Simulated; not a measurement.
ThAgGe in the BaPtSb-type structure

The computed numbers are results of PBEsol, scalar-relativistic (no spin polarisation) in a plane-wave PAW code at 420 eV, 8×8×8 k-mesh, Gaussian smearing of 0.05 eV; PAW files: the program's generated set soft_2.

```xyz
3
Lattice="4.3796 0.0000 0.0000 -2.1898 3.7929 0.0000 0.0000 0.0000 4.0207" Properties=species:S:1:pos:R:3 pbc="T T T"
Th    0.0000    0.0000    0.0000
Ag    2.1898    1.2643    2.0103
Ge    0.0000    2.5286    2.0103
```

This is a trial structure made by placing the elements on a prototype's sites, so it needn't be the stable form.

Cell and atoms are those of this level's equilibrium.

The cell has space group P-6m2 (read at 0.01 Å). In it the stress is 0.01, 0.01, -0.01, 0.00, 0.00, 0.00 GPa and the largest force component 0.000 eV/Å. Each change below starts from this cell, without further relaxation. Stress is in GPa, positive in compression, in the order xx, yy, zz, yz, xz, xy; energies are counted from the cell above and are free energies with the smearing's entropy, which match forces and stress in a metal.

Task: What happens when atom 1 (Th) is moved by 0.08 Å along x?

Result: The energy changes by 16.3 meV per cell, and the force on it along the shift is -0.407 eV/Å (−F/u = 5.09 eV/Å²). Stress: 0.13, 0.11, 0.23, 0.00, 0.00, 0.10.
```
atom  Fx (eV/Å)      Fy     Fz
 Th1     -0.407   0.008  0.000
 Ag2      0.226   0.011  0.000
 Ge3      0.181  -0.019  0.000
```
In a harmonic crystal the energy would rise by −½F·u = ½ × 5.09 × 0.08² eV = 16.3 meV, which matches.

Task: A single strain component, atoms carried along, gave the stress 0.13, 0.12, 0.02, 0.00, 0.00, -2.14. Which component, and about how large?

Result: An engineering strain of 3 % in xy; the energy changes by 13.5 meV per cell.

These numbers lack spin–orbit coupling. The cell is a metal with an odd number of electrons, and spin polarisation wasn't tried.

Timing: 3 timed runs behind this (PBEsol single point; inputs of 3 atoms) took 7.2 to 15 s of wall time each, on 4 threads (processor not recorded). The program was a development build.
